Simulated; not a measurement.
## CaGeAu: reading a single point

```yaml
crystal:
  lattice:
    - [-2.17529, 3.42945, 3.75583]
    - [4.35059, 0.00000, 0.00000]
    - [2.17529, 3.42945, -3.75583]
  atoms:
    - { symbol: Au, position: [0.89909, 0.68259, 0.53391] }
    - { symbol: Au, position: [0.46609, 0.68259, 0.10091] }
    - { symbol: Ge, position: [0.32060, 0.01300, 0.29460] }
    - { symbol: Ge, position: [0.70540, 0.01300, 0.67940] }
    - { symbol: Ca, position: [0.30580, 0.30580, 0.69420] }
    - { symbol: Ca, position: [0.88760, 0.38760, 0.11240] }
```

Level: r2SCAN, no spin polarisation; 500 eV; 7×7×7 Γ-centred mesh; methfessel-paxton occupations (width 0.1347 eV); the program, fixed geometry.

(1) Which element gives electrons and which takes them?

(2) Is it stable against the elements?

(3) Describe some of the short contacts.

(4) Metal or insulator?

Origin: a known structure type with other elements, at an estimated volume, so it need not be a known compound.

Results:

(1) Bader charges in e: Ca +1.36, Ge -0.28, Au -1.09. In the mean Ca gives up most and Au takes most.

(2) -0.70 eV an atom against the elements' usual phases (free molecules for gases, crystals otherwise, with no correction for O₂ or N₂), so it is bound against them; other compounds may still compete. Relaxing would lower it.

(3) Au–Ge at 2.53 Å: least valence density 0.48 e/Å³ and ELF 0.43 there. Ge–Ge at 2.64 Å: least valence density 0.37 e/Å³ and ELF 0.69 there. Au–Ca at 2.95 Å: least valence density 0.17 e/Å³ and ELF 0.10 there. These are pseudo-fields; inside the PAW spheres they differ from the all-electron ones.

(4) It is a metal, with about 1.6 states/eV a cell as the mean within 0.25 eV of the Fermi level.

The run behind this (6 atoms in its input) took 90 s of wall time on one thread (processor not recorded). The program was a development build.
